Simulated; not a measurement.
Method: DFT PBE, scalar-relativistic, plane waves, PAW. All cells share a 420 eV cutoff and Γ-centred k meshes spaced about 0.3 Å⁻¹ or finer (0.25 for metals, 2π included). No spin polarisation.

These are static total energies at zero pressure.

Compare these two cells of MgZr2N2, each relaxed at this level.

A.

```yaml
crystal:
  lattice:
    - [3.22576, 0.00000, 0.00000]
    - [-1.61288, 2.79359, 0.00000]
    - [0.00000, 0.00000, 7.84246]
  atoms:
    - { symbol: Mg, position: [0.00000, 0.00000, 0.99742] }
    - { symbol: Zr, position: [0.66667, 0.33333, 0.67558] }
    - { symbol: Zr, position: [0.33333, 0.66667, 0.34327] }
    - { symbol: N, position: [0.33333, 0.66667, 0.84236] }
    - { symbol: N, position: [0.00000, 0.00000, 0.51137] }
```

B.

```yaml
crystal:
  lattice:
    - [-1.61954, 1.61954, 6.66904]
    - [1.61954, -1.61954, 6.66904]
    - [1.61954, 1.61954, -6.66904]
  atoms:
    - { symbol: Mg, position: [0.00000, 0.00000, 0.00000] }
    - { symbol: Zr, position: [0.66757, 0.66757, 0.00000] }
    - { symbol: Zr, position: [0.33243, 0.33243, 0.00000] }
    - { symbol: N, position: [0.83436, 0.83436, 0.00000] }
    - { symbol: N, position: [0.16564, 0.16564, 0.00000] }
```

**Question.** Which form is favoured at zero pressure, and by what margin per atom?

**Answer.** B is lower, by 15 meV/atom. A has space group P3m1 (No. 156), 14.1 Å³/atom and no gap on its mesh; B has space group I4/mmm (No. 139), 14.0 Å³/atom and no gap. Counting N atoms around Mg and Zr (those within 1.25 times the shortest such distance or 1.15 times the sum of covalent radii, 1.27 where that leaves under three; a slash parts the counts of unlike sites), A has Mg 3, Zr 3/6 and B has Mg 2, Zr 5. Both come from trial cells of a structure search.

The k mesh leaves some 4 meV/atom of noise in the energy of each metallic cell. The zero gap of P3m1 may come from the functional, which often closes small gaps, or the cell may be a true semimetal. Trial moments fell under 0.15 μB along the way in P3m1 and I4/mmm; another start might hold them. With atoms moved at random, A and B came back.

Wall-clock times, where recorded: PBE single point (2 runs, 5 atoms), 10 to 24 s each on one thread; PBE cell relaxation (2 runs, 5 atoms), 96 s to 2.5 min each on one thread; PBE phonon run, 6.5 min on 3 threads. They ran on Arm Neoverse V1. Launch command of the longest: `dft run input.yaml --threads 3 --pin off --max-ram 7680MiB --backend cpu --events-out ev --progress --plain --runs-dir out`. The times give a sense of scale, and aren't a controlled comparison. The hosts were shared, and the program was a development build.
